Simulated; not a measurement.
Theory: DFT PBE, scalar-relativistic, plane waves, PAW. All cells share a 420 eV cutoff and Γ-centred k meshes spaced about 0.3 Å⁻¹ or finer (0.25 for metals, 2π included). Collinear spin in cells that started with moments and kept them past the coarse steps, no spin elsewhere.

These are static total energies at zero pressure. All come from trial cells, and lower structures may exist.

Task: Order these relaxed structures of MgVSe3 by energy, lowest first, with the energy over the lowest of them.
A.

```cif
data_structure
_symmetry_space_group_name_H-M 'Cmcm'
_symmetry_Int_Tables_number 63
_cell_length_a 3.5200
_cell_length_b 12.2482
_cell_length_c 9.4347
_cell_angle_alpha 90.000
_cell_angle_beta 90.000
_cell_angle_gamma 90.000
_cell_volume 406.76
loop_
_atom_site_label
_atom_site_type_symbol
_atom_site_symmetry_multiplicity
_atom_site_Wyckoff_symbol
_atom_site_fract_x
_atom_site_fract_y
_atom_site_fract_z
_atom_site_occupancy
Mg1 Mg 4 c 0.50000 0.24850 0.75000 1
V1 V 4 a 0.00000 0.00000 0.00000 1
Se1 Se 4 c 0.50000 0.41628 0.25000 1
Se2 Se 8 f 0.00000 0.36371 0.56527 1
```

B.

```cif
data_structure
_symmetry_space_group_name_H-M 'R-3:H'
_symmetry_Int_Tables_number 148
_cell_length_a 6.5259
_cell_length_b 6.5259
_cell_length_c 17.7298
_cell_angle_alpha 90.000
_cell_angle_beta 90.000
_cell_angle_gamma 120.000
_cell_volume 653.91
loop_
_atom_site_label
_atom_site_type_symbol
_atom_site_symmetry_multiplicity
_atom_site_Wyckoff_symbol
_atom_site_fract_x
_atom_site_fract_y
_atom_site_fract_z
_atom_site_occupancy
Mg1 Mg 6 c 0.33333 0.66667 0.01596 1
V1 V 6 c 0.00000 0.00000 0.16884 1
Se1 Se 18 f 0.69306 0.02723 0.08751 1
```

Result: B (0 meV/atom), A (60 meV/atom). Forms: B Mg and V ordered on corundum sites, R-3, moments up to 1.2 μB; A Cmcm, moments up to 1.3 μB. Counting Se atoms around Mg and V (those within 1.25 times the shortest such distance or 1.15 times the sum of covalent radii, 1.27 where that leaves under three; a plus sign parts nearer from farther groups): B has Mg 6, V 6; A has Mg 6+2, V 6.

No Hubbard U is applied to the 3d shell of V. Another magnetic order may lie lower. Cells relaxed within their symmetry can be saddle points. Some types were kept out of the candidates beforehand, so the set may lack a known form.

Timing: 4 of the runs behind this (PBE cell relaxation; inputs of 10 atoms) took 88 s to 23 min of wall time each, on one thread of Intel Xeon Platinum 8488C (Sapphire Rapids). Launch command: `dft run input.yaml --threads 1 --pin off --max-ram 2560MiB --backend cpu --events-out ev --progress --plain --runs-dir out`. The hosts were shared with other jobs. The program was a development build.
